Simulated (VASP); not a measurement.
# Settings for CoO: self-consistent run

CoO, Cm (no. 8), 2 atoms in the cell. PBE; PAW potentials Co, O (PBE set). VASP 6.6.1. The atoms are moved at random off their ideal places.

Wanted: energy within 1 meV/atom; forces within 0.005 eV/Å; pressure within 0.1 GPa.

POSCAR:
```
CoO
1.0
    0.0000000000      2.1315000000      2.1315000000
    2.1315000000      0.0000000000      2.1315000000
    2.1315000000      2.1315000000      0.0000000000
Co O
1 1
Direct
   -0.0027270000     -0.0009780000     -0.0035640000
    0.4960770000      0.5040300000      0.5015300000
```

## FFT grids and symmetry tolerance typed by hand

| FFT grids and symmetry tolerance typed by hand | Energy less reference (meV/atom) | Forces, largest deviation (eV/Å) | Pressure (GPa) | SCF iterations |
|---|---|---|---|---|
| default | 0.0 | 0.0000 | -3.63 | 21 |
| NGX, NGY, NGZ = 28, 28, 28 | 0.0 | 0.0001 | -3.63 | 21 |
| NGX, NGY, NGZ = 18, 18, 18 | 0.0 | 0.0002 | -3.62 | 21 |
| NGX, NGY, NGZ = 14, 14, 14 | -4.3 | 0.0011 | -3.43 | 21 |
| NGX, NGY, NGZ = 12, 12, 12 | 2.9 | 0.0004 | -4.69 | 20 |
| NGXF, NGYF, NGZF = 32, 32, 32 | 0.0 | 0.0002 | -3.62 | 21 |
| NGXF, NGYF, NGZF = 64, 64, 64 | 0.0 | 0.0001 | -3.63 | 21 |
| SYMPREC = 0.001 | 0.0 | 0.0001 | -3.63 | 21 |
| SYMPREC = 1e-08 | 0.0 | 0.0000 | -3.63 | 21 |
| EWALD_CUTOFF = 2.0 | -3033.2 | 0.0693 | 77.96 | 21 |
| EWALD_CUTOFF = 8.0 | 0.0 | 0.0000 | -3.62 | 21 |

Chosen: SYMPREC = 0.001; it ran faster than the first row here, though the host's load varied.

## The input

INCAR:
```
SYSTEM = CoO
ALGO     = Normal         ! electronic algorithm
EDIFF    = 1E-7           ! SCF threshold, eV
ENCUT    = 450            ! plane-wave cutoff, eV
ISIF     = 2              ! what is computed and relaxed
ISMEAR   = 0              ! smearing method
ISPIN    = 2              ! spin polarisation
LASPH    = .True.         ! aspherical terms in the spheres
LCHARG   = .False.        ! write CHGCAR
LMAXMIX  = 4              ! l up to which the mixer works
LORBIT   = 11             ! projections on sites
LREAL    = .False.        ! projectors in reciprocal space
LWAVE    = .False.        ! write WAVECAR
MAGMOM   = 2 0            ! initial moments
NELM     = 100            ! most SCF steps
PREC     = Accurate       ! precision mode
SIGMA    = 0.02           ! smearing width, eV
SYMPREC  = 0.001         
```

KPOINTS:
```
k-points
0
Gamma
  9 9 9
```

Commands:
```
cat potpaw_PBE.64/Co/POTCAR potpaw_PBE.64/O/POTCAR > POTCAR
mpirun -np 1 vasp_std > vasp.out
```

The chosen input took VASP 6.6.1 80 s on 1 core (Intel Xeon Platinum 8259CL @ 2.50GHz (Skylake/Cascade Lake)), a shared host.

## An input that fails: an FFT grid typed too coarse

It runs to its end, but against the unchanged starting input it is off by 757.5 meV/atom in the energy, 0.1609 eV/Å in the forces, 26.64 GPa in the pressure.

Changes against the starting input:
```
+ NGX = 8
+ NGY = 8
+ NGZ = 8
```
